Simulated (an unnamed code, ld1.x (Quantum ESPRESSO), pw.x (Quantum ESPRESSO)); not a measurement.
**From atom to crystal: TM potential for Ir (Z = 77)**

ld1.x (Quantum ESPRESSO) 7.5 input, shortened:

```
&input
   title='Ir', zed=77., rel=1, dft='PBE', iswitch=3,
   config='[Xe] 4f14 5d7 6s2 6p0'
 /
 &inputp
   pseudotype=2, tm=.true., lloc=0,
   nlcc=.false.
 /
3
6P  2  1   0.00   0.00  3.70  3.70  0.0
5D  3  2   7.00   0.00  2.30  2.30  0.0
6S  1  0   2.00   0.00  2.50  2.50  0.0
 &test
   configts(1)='5d7 6s2 6p0'
 /
```

Atomic tests: cutoffs needed: 35 Ry and 40 Ry (the cutoffs (Ry, on a coarse ladder) from which the occupation-weighted sum of valence levels, in a spherical-Bessel basis at the reference potential, stays within 10 and 1 mRy of its value at 400 Ry); ghost test: no extra level below or beside the all-electron valence levels (p, d, s, f tested) (spherical-Bessel basis up to 400 Ry, 20 bohr box); largest excitation error: -70 meV (all-electron minus pseudo) for 5d8 6s0 6p0, out of 7 test configurations.

Crystal test: bcc Ir in pw.x 7.5, no spin, 15³ k-points, Fermi–Dirac smearing 0.01 Ry, cutoffs 50/200 Ry. The reference is all-electron LAPW (unnamed code) with the same functional, mesh and smearing; V0 and B0 come from Birch–Murnaghan fits to the pressures at five volumes. Errors are pseudo minus all-electron; Δ is the rms difference of the E(V) curves that follow from these fits, minima aligned, over ±6 % about the mean V0. Mesh and smearing are coarse, so the numbers serve the comparison and aren't converged zero-temperature values; the lattice is a test structure that the element need not adopt.

```tsv
V (Å³/atom)	P all-electron (GPa)	P pseudo (GPa)
14.401	15.87	32.55
14.780	6.56	21.38
15.159	-1.43	11.75
15.538	-8.29	3.45
15.917	-14.17	-3.69
```

All-electron: a0 = 3.113 Å (V0 = 15.09 Å³/atom), B0 = 303.1 GPa.

Pseudopotential: mean pressure error (GPa): +13.38; a0 (Å): 3.156; a0 error (%): +1.37; B0 error (%): -1.7; Δ (meV/atom): 41.6. The largest radius (3.70 bohr) exceeds half the bond length (2.55 bohr), so the spheres overlap, which is one possible source of error among others. This is a poor potential for the solid.

Problem. At the middle volume, how do free energy and pressure move when the wave cutoff is lowered (ecutrho kept at four times it)?

Solution.

```
cutoff (Ry)  shift of F (meV/atom)  shift of P (GPa)
         22                +5712.8           -236.15
         30                 +469.7            -34.83
         40                   +4.4             -0.53
```

Input at the middle volume:

```
&control
  calculation='scf', prefix='x', pseudo_dir='./', outdir='./tmp', tstress=.true., disk_io='none'
/
&system
  ibrav=0, nat=1, ntyp=1, ecutwfc=50, ecutrho=200, nbnd=12,
  occupations='smearing', smearing='fd', degauss=0.01
/
&electrons
  conv_thr=1e-09, mixing_beta=0.4, electron_maxstep=70
/
ATOMIC_SPECIES
Ir 1.0 Ir.UPF
CELL_PARAMETERS angstrom
  -1.55908641 1.55908641 1.55908641
  1.55908641 -1.55908641 1.55908641
  1.55908641 1.55908641 -1.55908641
ATOMIC_POSITIONS crystal
Ir 0.0000 0.0000 0.0000
K_POINTS automatic
15 15 15 0 0 0
```

```bash
pw.x < Ir.scf.in > Ir.scf.out
```

Lines of the output:

```
Message from routine setup:
     using ibrav=0 with symmetry is DISCOURAGED, use correct ibrav instead
     lattice parameter (alat)  =       5.1030  a.u.
     unit-cell volume          =     102.2980 (a.u.)^3
     number of electrons       =         9.00
     number of Kohn-Sham states=           12
     kinetic-energy cutoff     =      50.0000  Ry
     charge density cutoff     =     200.0000  Ry
     scf convergence threshold =      1.0E-09
     Exchange-correlation= PBE
     number of k points=   120  Fermi-Dirac smearing, width (Ry)=  0.0100
     iteration #  1     ecut=    50.00 Ry     beta= 0.40
     total energy              =     -40.52794158 Ry
     estimated scf accuracy    <       0.00488757 Ry
     iteration #  2     ecut=    50.00 Ry     beta= 0.40
     total energy              =     -40.52842022 Ry
     estimated scf accuracy    <       0.00073459 Ry
     iteration #  3     ecut=    50.00 Ry     beta= 0.40
     total energy              =     -40.52856963 Ry
     estimated scf accuracy    <       0.00010277 Ry
     iteration #  4     ecut=    50.00 Ry     beta= 0.40
     total energy              =     -40.52857966 Ry
     estimated scf accuracy    <       0.00000060 Ry
     iteration #  5     ecut=    50.00 Ry     beta= 0.40
     total energy              =     -40.52857991 Ry
     estimated scf accuracy    <       0.00000020 Ry
     iteration #  6     ecut=    50.00 Ry     beta= 0.40
     total energy              =     -40.52857995 Ry
     estimated scf accuracy    <          1.2E-09 Ry
     iteration #  7     ecut=    50.00 Ry     beta= 0.40
     the Fermi energy is    17.7080 ev
!    total energy              =     -40.52857995 Ry
     estimated scf accuracy    <          4.1E-11 Ry
     smearing contrib. (-TS)   =      -0.00930203 Ry
     The total energy is F=E-TS. E is the sum of the following terms:
     one-electron contribution =      14.88479101 Ry
     hartree contribution      =       2.25235191 Ry
     xc contribution           =      -7.63040843 Ry
     ewald contribution        =     -50.02601241 Ry
     convergence has been achieved in   7 iterations
          total   stress  (Ry/bohr**3)                   (kbar)     P=      117.53
     Message from routine punch:
     Nothing written, as per user request (disk_io='none')
```

The run at the middle volume (120 k-points, 7 iterations) took about 9.6 s on one core of a shared host (Neoverse-V1, 32 threads, 247 GiB, load 30).
